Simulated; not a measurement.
LiCuO$_{2}$, a known structure type with other elements, at an estimated volume

```
Cu Li O
1.0
     3.04046    0.00000    0.00000
    -1.52023    2.63312    0.00000
    -1.52023    0.87771    4.79897
Cu Li O
1 1 2
Direct
  0.00000 0.00000 0.00000
  0.50000 0.50000 0.50000
  0.25000 0.75000 0.75000
  0.75000 0.25000 0.25000
```

The numbers come from plane-wave PAW DFT: r2SCAN, with U_eff = 3.74 eV on Cu d (all-electron-ortho-atomic projectors), no spin polarisation, 500 eV, 10×10×10 Γ-centred k points, fermi-dirac occupations (width 0.1 eV). Nothing was relaxed.

Q: Which element gives electrons and which takes them?

A: Bader charges in e: Li +0.91, Cu +1.16, O -1.03. In the mean Cu gives up most and O takes most.

Q: Is the cell too large or too small?

A: The pressure is -16.1 GPa (compression positive), so with the atoms held at these fractions the cell would first shrink; the forces are large, so a full relaxation may end otherwise. The principal stresses -16.9, -16.9, -14.5 GPa differ, so its shape would change too.

Q: What do density and ELF say about some of the short contacts?

A: Li–O at 2.13 Å: least valence density 0.11 e/Å³ and ELF 0.02 there. Cu–O at 2.13 Å: least valence density 0.44 e/Å³ and ELF 0.14 there. These are pseudo-fields; inside the PAW spheres they differ from the all-electron ones.

Q: Which atom feels the largest force, and which way?

A: The largest is on O3 (and as large on other atoms): 1.33 eV/Å, components (0.00, 0.00, 1.33). It makes 56° with the line to a nearest neighbour, Cu1 at 2.13 Å.

Q: What happens at the Fermi level?

A: It is a metal, with about 5.4 states/eV a cell as the mean within 0.25 eV of the Fermi level, mostly O p (64 %) and Cu d (33 %).

Origin: a known structure type with other elements, at an estimated volume, so it need not be a known compound. Caveats: many states at the Fermi level without spin polarisation, so a magnetic state may lie lower; a Hubbard term without moments, so a magnetic state may lie lower; atoms or cell far from equilibrium.

The run behind this (4 atoms in its input) took 36 s of wall time on one thread (processor not recorded). The program was a development build.
